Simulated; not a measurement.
**Nb started on a Ti site and Nb started on a Ti site, 3.56 Å apart on the ideal sites in rutile TiO2, 72 atoms, charge 0**

All numbers come from an electronic-structure code (PAW, plane waves, no spin–orbit coupling) at the single k point (¼, ¼, ¼) without its symmetry partners. The atoms were relaxed with PBEsol in a fixed cell; other functionals are single points on those atoms unless said otherwise. The valence top and gap of the host come from its small cell on a dense mesh, with the band extrema sought between the mesh points, lined up by the mean potential, PBEsol gap 1.87 eV, r²SCAN gap 2.24 eV.

Relaxed structure:

```
Ti Nb O
1.0
     9.18283    0.00000    0.00000
     0.00000    9.18283    0.00000
     0.00000    0.00000    8.81661
Ti Nb O
22 2 48
Direct
  0.99561 0.99646 0.99771
  0.99544 0.99593 0.33303
  0.00034 0.00141 0.66795
  0.99628 0.50302 0.99784
  0.99770 0.50474 0.33518
  0.00221 0.49807 0.66661
  0.50247 0.99667 0.99787
  0.50405 0.99873 0.33537
  0.49758 0.00249 0.66670
  0.50215 0.50295 0.99554
  0.50080 0.50182 0.67095
  0.24824 0.24891 0.50472
  0.25291 0.25326 0.82916
  0.24725 0.75417 0.16649
  0.24701 0.75535 0.50056
  0.24741 0.75040 0.83351
  0.75353 0.24786 0.16639
  0.75460 0.24783 0.50070
  0.74939 0.24844 0.83351
  0.75172 0.75253 0.16312
  0.75412 0.75469 0.50321
  0.74749 0.74778 0.83090
  0.50342 0.50401 0.33385
  0.24482 0.24543 0.16511
  0.15067 0.15142 0.99459
  0.15054 0.15109 0.33741
  0.15222 0.15288 0.66759
  0.15062 0.65372 0.00029
  0.15162 0.65323 0.33312
  0.15180 0.65266 0.66661
  0.65303 0.15132 0.00025
  0.65251 0.15229 0.33308
  0.65192 0.15253 0.66660
  0.65206 0.65266 0.00115
  0.65361 0.65432 0.33354
  0.65221 0.65279 0.66467
  0.34822 0.34880 0.00000
  0.34708 0.34768 0.33470
  0.34830 0.34891 0.66545
  0.34750 0.84861 0.99996
  0.34842 0.84760 0.33338
  0.34687 0.84921 0.66714
  0.84789 0.34823 0.99994
  0.84693 0.34917 0.33334
  0.84843 0.34766 0.66709
  0.84731 0.84800 0.99881
  0.84801 0.84878 0.33282
  0.84763 0.84835 0.66843
  0.09626 0.40260 0.16700
  0.09770 0.40233 0.49916
  0.09877 0.40343 0.83437
  0.09884 0.90466 0.16675
  0.09719 0.90256 0.50030
  0.09632 0.90144 0.83283
  0.59725 0.39995 0.16461
  0.59833 0.40112 0.50186
  0.59935 0.40354 0.83356
  0.59902 0.90187 0.16705
  0.59851 0.90239 0.50043
  0.59736 0.90157 0.83276
  0.40192 0.09696 0.16692
  0.40173 0.09834 0.49918
  0.40283 0.09936 0.83440
  0.39917 0.59784 0.16457
  0.40038 0.59901 0.50186
  0.40273 0.60011 0.83362
  0.90397 0.09947 0.16679
  0.90185 0.09792 0.50021
  0.90066 0.09718 0.83287
  0.90116 0.59975 0.16700
  0.90175 0.59922 0.50050
  0.90095 0.59795 0.83275
```

Chemical potentials μ are those of reference phases of the elements at zero temperature by the same functional (the usual solids, diamond for C, grey Sn, and the molecules H2, N2, O2, F2, Cl2, Br2 and S8).

```
functional  E(defect) − E(host) − Σ nμ + q·E_VBM (eV)  monopole (eV)  alignment (eV)  formation energy at E_F = VBM (eV)  moment (μB)             wall time, shared host
    PBEsol                                       2.85           0.00            0.00                                2.85          2.0  10 s on NVIDIA GB200 (relaxation)
    r²SCAN                                       3.21           0.00            0.00                                3.21          2.0                7 s on NVIDIA GB200
```

r²SCAN one-electron levels near the gap (the ten most localised at most), from the host's valence top:

| level (eV) | spin | filling | atoms sharing it | element of the atom with most weight |
| --- | --- | --- | --- | --- |
| -0.19 | down | 1.00 | 50.0 | spread |
| -0.17 | up | 1.00 | 50.1 | spread |
| 2.36 | up | 1.00 | 19.4 | Ti |
| 2.41 | up | 0.99 | 16.3 | Ti |
| 2.52 | up | 0.01 | 25.5 | spread |

The charge may sit partly in a band of the host, at the cell's one k point and not at the band edge; then the formation energy is too high and the charge correction doesn't apply as it stands.

All elements are taken at their own reference at once; growth conditions shift these energies, within the limits that competing phases set.

One k point and a cell of this size can leave errors of several tenths of an eV in such numbers.
